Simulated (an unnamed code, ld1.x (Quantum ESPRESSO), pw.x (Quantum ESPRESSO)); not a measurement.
**pw.x on bcc Si: one setting changed**

Potential: norm-conserving RRKJ (Kleinman–Bylander form), ld1.x (Quantum ESPRESSO) 7.5, PBEsol; core [Ne], reference 3s2 3p1; waves: 3s (bound): rc 1.50 bohr; 3p (bound): rc 1.95 bohr; 3d channel at 0.15 Ry: rc 1.70 bohr; local part: the d channel; core correction: none; rho0 0.001.

The reference run (k-mesh 15³, cutoffs 40/160 Ry, Fermi–Dirac 0.01 Ry, mixing_beta 0.4, conv_thr 1e-9, no spin) gives -0.43 GPa at 14.254 Å³/atom, where all-electron LAPW gives 0.14 GPa. This run, with its own iteration cap, changes smearing to fermi, a wrong or extreme entry chosen on purpose.

```
&control
  calculation='scf', prefix='x', pseudo_dir='./', outdir='./tmp', tstress=.true., disk_io='none'
/
&system
  ibrav=0, nat=1, ntyp=1, ecutwfc=40, ecutrho=160, nbnd=9,
  occupations='smearing', smearing='fermi', degauss=0.01
/
&electrons
  conv_thr=1e-09, mixing_beta=0.4, electron_maxstep=70
/
ATOMIC_SPECIES
Si 1.0 Si.UPF
CELL_PARAMETERS angstrom
  -1.52742158 1.52742158 1.52742158
  1.52742158 -1.52742158 1.52742158
  1.52742158 1.52742158 -1.52742158
ATOMIC_POSITIONS crystal
Si 0.0000 0.0000 0.0000
K_POINTS automatic
15 15 15 0 0 0
```

```bash
pw.x < Si.scf.in > Si.scf.out
```

Problem. How does the run end?

Solution. It stops with "set_occupations: smearing fermi unknown".

```
Error in routine  set_occupations (1):
      smearing fermi unknown
```

One of the runs behind this took 3.1 s on one thread of Arm Neoverse V1. The host was shared with other jobs, which can slow a run.
